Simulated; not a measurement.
Calculated with an electronic-structure code: NaBeO₃, single run

Run with:

```bash
dft run input.yaml --threads 1 --pin off --max-ram 2560MiB --backend cpu --events-out ev --progress --plain --runs-dir out
```

The input file (plane waves):

```yaml
crystal:
  lattice:
    - [5.256721, 0.0, 0.0]
    - [-2.62836, 4.552455, 0.0]
    - [-2.62836, 1.517485, 4.718591]
  atoms:
    - { symbol: Na, position: [0.2806, 0.7194, 0.8418] }
    - { symbol: Na, position: [0.7806, 0.2194, 0.3418] }
    - { symbol: Be, position: [0.999, 0.001, 0.997] }
    - { symbol: Be, position: [0.499, 0.501, 0.497] }
    - { symbol: O, position: [0.11001, 0.28051, 0.1875] }
    - { symbol: O, position: [0.71949, 0.642, 0.1875] }
    - { symbol: O, position: [0.358, 0.88999, 0.1875] }
    - { symbol: O, position: [0.21949, 0.38999, 0.6875] }
    - { symbol: O, position: [0.858, 0.78051, 0.6875] }
    - { symbol: O, position: [0.61001, 0.142, 0.6875] }
  symmetry: { tolerance: 0.0003 }
kpoints:
  mp_grid: { grid: [4, 4, 4], shift: [0, 0, 0] }
magnetization:
  spin_polarized: false
scf:
  occupations: { method: gaussian, width: 0.0995 }
  eigensolver: { kind: davidson }
hamiltonian:
  pseudopotentials: { kind: paw }
  xc: pbe
basis:
  ecutwfc: 420
  precision: f64
output:
  forces: true
  stress: true
  eigenvalues: true
```

Origin of the cell: a known structure type with other elements, at an estimated volume, so it need not be a known compound.

Output (shortened):

```
Pseudopotentials: kind: paw
Pseudopotential: Na, paw, valence charge 9, recommended cutoff 420 eV (normal), Na.paw
Pseudopotential: Be, paw, valence charge 2, recommended cutoff 420 eV (normal), Be.paw
Pseudopotential: O, paw, valence charge 6, recommended cutoff 420 eV (normal), O.paw
Functional definition: PBE
  exchange = pbe_x(kappa = kappa, mu = beta*pi^2/3)
  correlation = pbe_c(beta = beta)
Crystal: 10 atoms, lattice volume = 112.921 Å³
Basis set: ecut = 420 eV, 2217 PW (Γ), exchange–correlation on 72×72×80 points (8 copies of the dense FFT grid, shifted against one another)
Bands: 39, of which v1, the nominal top of the filled ones, is band 29 counted from 1 (28 counted from 0)
Symmetry: 6 space group operations
Space group: R3c (ITA 161), of the structure as read, at distance tolerance 1.5e-3 Å
[… 7 lines left out …]
Initial density: superposition of atomic densities (neutral atoms: chi_scale 0, normalization atom), corrected by the library's trained network
Functional: x = pbe(κ = 0.804, μ = 0.219515), c = pbe(β = 0.066725)
SCF iter   1: F=—  HF=-6551.022610 eV  Δρ=9.15e-3  dr2=2.90e-2
SCF iter   2: F=—  HF=-6551.025761 eV  Δρ=1.22e-2  dr2=4.18e-2  defer=9
SCF iter   3: F=—  HF=-6551.018349 eV  Δρ=1.23e-3  dr2=7.33e-4  defer=2
SCF iter   4: F=—  HF=-6551.018370 eV  Δρ=7.05e-4  dr2=2.00e-4  defer=2
SCF iter   5: F=—  HF=-6551.018349 eV  Δρ=1.47e-4  dr2=2.00e-5  defer=2
SCF iter   6: F=—  HF=-6551.018362 eV  Δρ=7.55e-5  dr2=4.30e-6  defer=2
SCF iter   7: F=—  HF=-6551.018363 eV  Δρ=4.54e-5  dr2=1.84e-6  defer=1
SCF iter   8: F=—  HF=-6551.018363 eV  Δρ=2.41e-5  dr2=4.17e-7  defer=1
SCF iter   9: F=-6551.018363 eV  HF=-6551.018363 eV  Δρ=4.79e-6  dr2=1.72e-8  defer=2
SCF 1 converged in 9 iterations: F = -6551.018363 eV  dr2 = 1.72e-8
SCF converged after 9 iterations
Free energy (F): -6551.018363 eV
Harris-Foulkes:  -6551.018363 eV  (|F-HF|=2.71e-9)
Internal energy: -6550.895804 eV  (E = F + TS)
E sigma→0 (E₀):  -6550.957083 eV
Entropy (-TS):   -0.122559 eV (-12.256 meV/atom)
Fermi energy:    1.785311 eV
--- Per-component energies (eV) ---
  E_band       = -547.349222
  E_kinetic    = 1295.228478
  E_local      = -4614.746168  (includes V_loc(G=0)·N_el)
  E_nonlocal   = 530.155699
  E_hartree    = 1608.141688
  E_xc         = -546.574565
  E_vxc        = -688.204203  (∫ρ·V_xc dr)
  E_paw        = -1585.543650  (= ΣΔE_a)
  E_vpaw       = -286.080671  (= ΣTr[D̂ρ^β])
  E_aug_tail   = 0.013853  (compensation charges beyond the density's cutoff)
  E_ewald      = -3237.571140
  E_smearing   = -0.122559  (= −TS)
  Σ components = -6551.018363   (vs F -6551.018363, Δ=0.00e0)
--- Forces (eV/Å), atoms counted from 1 ---
  atom   1  Na     0.000000    -0.000000     0.077236
  atom   2  Na     0.000000    -0.000000     0.077236
  atom   3  Be     0.000000    -0.000000     0.659058
  atom   4  Be     0.000000    -0.000000     0.659058
  atom   5  O      1.813120    -1.054587    -0.245426
  atom   6  O      0.006739     2.097501    -0.245426
  atom   7  O     -1.819859    -1.042914    -0.245426
  atom   8  O      1.819859    -1.042915    -0.245426
  atom   9  O     -1.813120    -1.054587    -0.245426
  atom  10  O     -0.006739     2.097501    -0.245426
  max |Σ_I F_I| component: 3.01e-5 eV/Å
--- Stress (GPa, compression-positive) ---
       -9.137862       0.000000      -0.000000
        0.000000      -9.137862      -0.000000
       -0.000000      -0.000000     -10.748718
  P = ⅓ Tr σ = -9.6748 GPa (-96.748 kbar)
```

Caveats: no spin, though holes on the anions or broken bonds may carry moments; the k mesh is coarse if the cell is a metal.

It ran for 8.5 s on 1 thread of Intel(R) Xeon(R) Platinum 8259CL CPU @ 2.50GHz (Skylake/Cascade Lake), with other jobs on the host, peak memory 0.36 GiB, from the program's own first density.
